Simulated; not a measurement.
Single points with r2SCAN, PAW, spin-restricted, at the geometries given.

Task: Rank them by pressure, from most stretched to most compressed.
A.
SbTeI (500 eV, 3×3×5 mesh on the cell that ran, as a rule the primitive one, gaussian 0.0154 eV)
```
CELL_PARAMETERS angstrom
7.75090 0.05101 -0.04085
0.43788 5.93037 3.82494
-1.23438 -1.03084 3.85409
ATOMIC_POSITIONS crystal
Sb 0.75819 0.50708 0.62839
Sb 0.24851 0.48135 0.37930
Te 0.08024 0.25316 0.90794
Te 0.90510 0.75388 0.09768
I 0.62381 0.20963 0.21639
I 0.35159 0.80353 0.78895
```
B.
ZnBr2 (500 eV, 3×5×3 mesh on the cell that ran, as a rule the primitive one, fermi-dirac 0.1 eV)
```
CELL_PARAMETERS angstrom
5.77308 3.39110 -0.03596
-1.95193 3.43886 0.07581
-0.07522 -2.19658 5.96389
ATOMIC_POSITIONS crystal
Zn 0.99335 0.01895 0.02331
Zn 0.47297 0.56440 0.00388
Br 0.13310 0.39074 0.76710
Br 0.61133 0.85459 0.77457
Br 0.40365 0.14501 0.26937
Br 0.86810 0.66204 0.24050
```
C.
Na (500 eV, 7×7×7 mesh on the cell that ran, as a rule the primitive one, cold 0.1542 eV)
```cif
data_structure
_symmetry_space_group_name_H-M 'P 1'
_symmetry_Int_Tables_number 1
_cell_length_a 3.0740
_cell_length_b 3.1052
_cell_length_c 3.1455
_cell_angle_alpha 105.736
_cell_angle_beta 104.765
_cell_angle_gamma 119.676
_cell_volume 22.22
loop_
_atom_site_label
_atom_site_type_symbol
_atom_site_fract_x
_atom_site_fract_y
_atom_site_fract_z
_atom_site_occupancy
Na1 Na 0.09156 0.07434 0.08120 1
```

Result: B (-1.1 GPa), A (2.0 GPa), C (10.7 GPa).

Origins: ZnBr2, a strained cell with displaced atoms; Na, a cell with some sites substituted; SbTeI, a strained cell with displaced atoms. Caveats for one or more cells: the k mesh is coarse if the cell is a metal; wide smearing.

Time and hardware: 3 timed runs behind this took 18 s to 1.9 min of wall time each, on 2 threads (processor not recorded). The program was a development build.
